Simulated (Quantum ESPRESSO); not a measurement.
# AgAu: Wannier functions under several settings

```
CELL_PARAMETERS angstrom
3.05738 0.00000 0.00000
0.00000 3.05738 0.00000
0.00000 0.00000 4.29529
ATOMIC_POSITIONS crystal
Ag 0.00000 0.00000 0.00000
Au 0.50000 0.50000 0.50000
```

The cell was built by a generator and needn't be a form met in nature.

All runs used Quantum ESPRESSO 7.5; potentials GBRV 1.5 PBEsol; k mesh 7 × 7 × 5; given cell; no spin polarisation; cutoff 612 eV; occupations fermi-dirac, width 0.05 eV.

```csv
level,start,Wannier mesh,spread a function (Å²),RMS miss of the bands (meV)
PBEsol,atomic projections with disentanglement,5 × 5 × 4,0.97,67
PBEsol,"atomic projections with disentanglement, not minimised",5 × 5 × 4,?,?
PBEsol,SCDM with an erfc weight,5 × 5 × 4,2.57,74
```

**Question.** What stands in the row left open?

**Answer.** Spread a function 1.37 Å²; RMS miss of the bands 23 meV.

Caveats: the Wannier minimisation didn't converge (some runs).

For the row left open. Caveat: the k mesh is coarse.

Timing: 3 timed runs behind this (inputs of 2 atoms) took 2.4 to 3.5 min of wall time each, on one thread of Arm Neoverse V1. The hosts were shared, so the times are rough.
